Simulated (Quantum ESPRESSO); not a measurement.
Runs of Quantum ESPRESSO 7.5 on CuO. Symmetry: Pm-3m, No. 221, cubic system. The conventional cell has a = 2.553 Å, b = 2.553 Å, c = 2.553 Å, α = 90.00°, β = 90.00°, γ = 90.00°. Cu (site symmetry m-3m) has 8 O at 2.21 Å as nearest neighbours. Around O (site symmetry m-3m) lie 8 Cu at 2.21 Å. Measurements of this composition are mostly on another form, of space group No. 15.

| level | U | mixing beta | gap on the mesh (eV) | pressure (GPa) |
| --- | --- | --- | --- | --- |
| PBEsol+U | Cu d U = 6 eV | 0.3 | none | (b) |
| PBEsol+U | Cu d U = 8 eV | 0.3 | none | 17.8 |
| PBEsol+U | Cu d U = 1 eV | 0.3 | none | 10.2 |
| PBEsol+U | Cu d U = 2 eV | 0.3 | none | 11.0 |
| PBEsol+U | Cu d U = 5 eV | 0.3 | none | 14.0 |
| PBEsol+U | Cu d U = 3 eV | 0.3 | none | 11.9 |
| PBEsol | - | 0.5 | none | 9.4 |
| PBEsol+U | Cu d U = 4 eV | 0.3 | none | (a) |

Alike in all rows: task single point; potentials or basis SSSP 1.3 efficiency PBE; no spin polarisation; cell as given; k mesh 10 × 10 × 10; cutoff (eV) 748; smearing fermi-dirac 0.05 eV.

Q: Estimate the missing entries.

A: (a) 12.9; (b) 15.2.

Caveats: the potentials were made for another functional, which shifts forces and pressure; an odd number of electrons without spin polarisation forces a metal; a magnetic or distorted state may lie lower; the run has no spin polarisation; U without spin polarisation on a metal has little footing (some runs); semilocal functionals often make such compounds metallic where correlation or magnetic order opens a gap, which also shifts bond lengths (some runs).

A gap of «none» marks a metal or a gap under the smearing width.

Wall time of the runs with 2 atoms in the input: PBEsol single point, 23 s; PBEsol+U single point (7 runs), 28 to 34 s each. They ran on one thread of AMD EPYC 7571. Launch command: `OMP_NUM_THREADS=1 pw.x -in pw.in > pw.out`. Each time covers all that its run computed. The hosts were shared with other jobs, which can slow a run.
